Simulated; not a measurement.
Computed with DFT PBE, scalar-relativistic, plane waves, PAW. All cells share a 420 eV cutoff and Γ-centred k meshes spaced at most about 0.3 Å⁻¹ (about 0.25 or finer for metals, 2π included). No spin polarisation.

All energies are static (0 K, no zero-point motion).

Two relaxed structures of Zn₂CdO₃:

A.

```
CELL_PARAMETERS angstrom
3.15400 0.00000 0.00000
-1.57700 2.73145 0.00000
0.00000 0.00000 7.81706
ATOMIC_POSITIONS crystal
Zn 0.33333 0.66667 0.34355
Zn 0.66667 0.33333 0.65645
Cd 0.00000 0.00000 0.00000
O 0.33333 0.66667 0.80881
O 0.66667 0.33333 0.19119
O 0.00000 0.00000 0.50000
```

B.

```
CELL_PARAMETERS angstrom
-1.60544 1.60544 6.65850
1.60544 -1.60544 6.65850
1.60544 1.60544 -6.65850
ATOMIC_POSITIONS crystal
Zn 0.67101 0.67101 0.00000
Zn 0.32899 0.32899 0.00000
Cd 0.00000 0.00000 0.00000
O 0.50000 0.50000 0.00000
O 0.82515 0.82515 0.00000
O 0.17485 0.17485 0.00000
```

**Question.** Which would you expect to be lower, and how large is the difference?

**Answer.** A is lower, by 36 meV/atom. A has Zn and Cd ordered on rock salt sites, space group P-3m1 (No. 164), 11.2 Å³/atom and a gap of 0.13 eV on its mesh; B has Zn and Cd ordered on rock salt sites, space group I4/mmm (No. 139), 11.4 Å³/atom and no gap. Counting O atoms around Cd and Zn (those within 1.25 times the shortest such distance or 1.15 times the sum of covalent radii; a plus sign parts nearer from farther groups), A has Zn 6, Cd 6 and B has Zn 1+5, Cd 6. In A, around Zn lie 6 O at 2.18–2.19 Å; Cd has 6 O at 2.36 Å; around O on a site of symmetry 3m lie 3 Zn at 2.18 Å and 3 Cd at 2.36 Å; 1 more site not described. In B, Zn is surrounded by 1 O at 2.05 Å and 5 O at 2.27–2.28 Å; Cd has 6 O at 2.27–2.33 Å; O on a site of symmetry 4/mmm is surrounded by 4 Cd at 2.27 Å and 2 Zn at 2.28 Å; 1 more site not described. Both come from invented guesses. The lowest form computed isn't among them: it has Zn and Cd ordered on zinc blende sites, space group P3m1 (No. 156), 13.7 Å³/atom and lies 85 meV/atom below the best shown.

Kohn–Sham gaps at this level usually fall short of measured ones. The zero gap of I4/mmm may come from the functional, which often closes small gaps. Cells relaxed within their symmetry can be saddle points. Some structure types and database cells were kept out of the candidates from the start, so a known form may be missing.
